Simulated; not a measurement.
YSeF, a strained cell with displaced atoms

```
Se Y F
1.0
     9.87103   -0.00756   -0.02105
    -0.00482    6.28454   -0.01978
    -0.00867   -0.01278    4.07370
Se Y F
4 4 4
Direct
  0.45334 0.25767 0.21570
  0.59425 0.75762 0.74596
  0.91850 0.23830 0.22912
  0.08114 0.75163 0.77105
  0.15843 0.05081 0.20668
  0.83542 0.96375 0.69733
  0.66126 0.47297 0.25543
  0.35898 0.55129 0.73774
  0.45937 0.08809 0.71569
  0.49972 0.91034 0.24008
  0.94152 0.39654 0.72127
  0.03437 0.61612 0.27503
```

Single point with PBE, no spin polarisation. Cutoff 420 eV, PAW datasets, 2×3×5 (shifted by 0.5, 0.5, 0 steps) k mesh, gaussian filling (width 0.0117 eV).

(1) What is the band gap?

(2) Is the cell too large or too small?

(3) Describe some of the short contacts.

(4) Which orbitals make up the band edges?

(5) Where is the largest force?

Origin: a strained cell with displaced atoms, so it need not be a known compound. Caveats: an odd or shifted mesh can miss the band edges, so this level's true gap may be smaller; atoms or cell far from equilibrium.

Results:

(1) The gap on the k mesh is 0.48 eV; the mesh may miss the band edges, so the true gap of this level can be smaller.

(2) The pressure is 8.9 GPa (compression positive), so with the atoms held at these fractions the cell would first expand; the forces are large, so a full relaxation may end otherwise. The principal stresses -1.9, 7.1, 21.4 GPa differ, so its shape would change too.

(3) Se–F at 2.23 Å: least valence density 0.41 e/Å³ and ELF 0.21 there. F–F at 2.27 Å: least valence density 0.21 e/Å³ and ELF 0.05 there, a closed-shell (ionic or weak) contact. Se–Y at 2.46 Å: least valence density 0.52 e/Å³ and ELF 0.26 there. These are pseudo-fields; inside the PAW spheres they differ from the all-electron ones.

(4) Within 0.7 eV of the edges, the states project mainly on F p (34 %), Se p (29 %) and Y d (28 %) below the gap and on Y d (70 %) above it.

(5) The largest is on Se1: 3.41 eV/Å, components (-2.81, 1.93, -0.06). It makes 136° with the line to a nearest neighbour, F10 at 2.23 Å, pointing away from it.

Timing: the run behind this (12 atoms in its input) needed 48 s (wall time) on 2 threads (processor not recorded). The command was `dft run input.yaml --threads 2 --pin off --max-ram 2560MiB --backend cpu --events-out ev --progress --plain --runs-dir out`. The program was a development build.
